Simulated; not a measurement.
Ta and Al on the sites of rock salt: ordering energies of TaAl₃N₄

All numbers below come from DFT PBE, scalar-relativistic, plane waves, PAW. All cells share a 420 eV cutoff and Γ-centred k meshes spaced at most about 0.3 Å⁻¹ (about 0.25 or finer for metals, 2π included). No spin polarisation.

Temperature and zero-point effects are left out. Each row is a relaxed arrangement of Ta and Al on shared sites of the rock salt type. The column n gives the unlike atoms among the 12 nearest shared sites, averaged over those sites; energies count from the lowest row.

```tsv
row	space group	source	atoms	n (of 12)	V (Å³/atom)	gap on mesh (eV)	ΔE (meV/atom)
1	P4/mmm (No. 123)	invented	8	4.00	9.30	0	0
2	Pmmm (No. 47)	invented	8	5.00	9.21	0	?
3	I4/mmm (No. 139)	invented	8	6.00	9.29	0	98
```

The cell of row 2:

```cif
data_structure
_symmetry_space_group_name_H-M 'P 1'
_symmetry_Int_Tables_number 1
_cell_length_a 2.8937
_cell_length_b 4.2085
_cell_length_c 6.0515
_cell_angle_alpha 90.000
_cell_angle_beta 90.000
_cell_angle_gamma 90.000
_cell_volume 73.70
loop_
_atom_site_label
_atom_site_type_symbol
_atom_site_fract_x
_atom_site_fract_y
_atom_site_fract_z
_atom_site_occupancy
Ta1 Ta 0.00000 0.00000 0.50000 1
Al1 Al 0.00000 0.00000 0.00000 1
Al2 Al 0.50000 0.50000 0.23879 1
Al3 Al 0.50000 0.50000 0.76121 1
N1 N 0.00000 0.50000 0.00000 1
N2 N 0.50000 0.00000 0.22373 1
N3 N 0.00000 0.50000 0.50000 1
N4 N 0.50000 0.00000 0.77627 1
```

Problem. Take rows 1 and 3 to fix a model with nearest pairs alone, and estimate the missing value.

Solution. The slope is (98 − 0)/(6.00 − 4.00) = 49 meV/atom for each unlike neighbour. At n = 5.00 that gives 0 + (49) × (5.00 − 4.00) = 49 meV/atom. The computed value is 6 meV/atom, so the model is off by +43. Nearest pairs aren't enough here: farther pairs and the strain of relaxing around atoms of unlike size count too.

The k mesh leaves some 4 meV/atom of noise in the energy of each metallic cell. Spin–orbit coupling, which can matter for Ta, is left out. The one arrangement computed on the zinc blende type lies 69 meV/atom higher than the lowest row. The one arrangement computed on the tungsten carbide type lies 0.35 eV/atom higher than the lowest row. The lowest form computed is outside the table: P-3m1, 35 meV/atom below the lowest row. Only small cells were tried; in real samples the shared sites are often disordered. Some candidate types were left out of the draw beforehand, so a known form may be missing.

Time and hardware: 6 of the runs behind this (PBE cell relaxation; inputs of 8 atoms) took 60 s to 6.2 min of wall time each (median 3.1 min), on one thread of Intel Xeon at 2.5 GHz (Skylake/Cascade Lake). Launch command: `dft run input.yaml --threads 1 --pin off --max-ram 2560MiB --backend cpu --events-out ev --progress --plain --runs-dir out`. The hosts were shared, and the program was a development build.
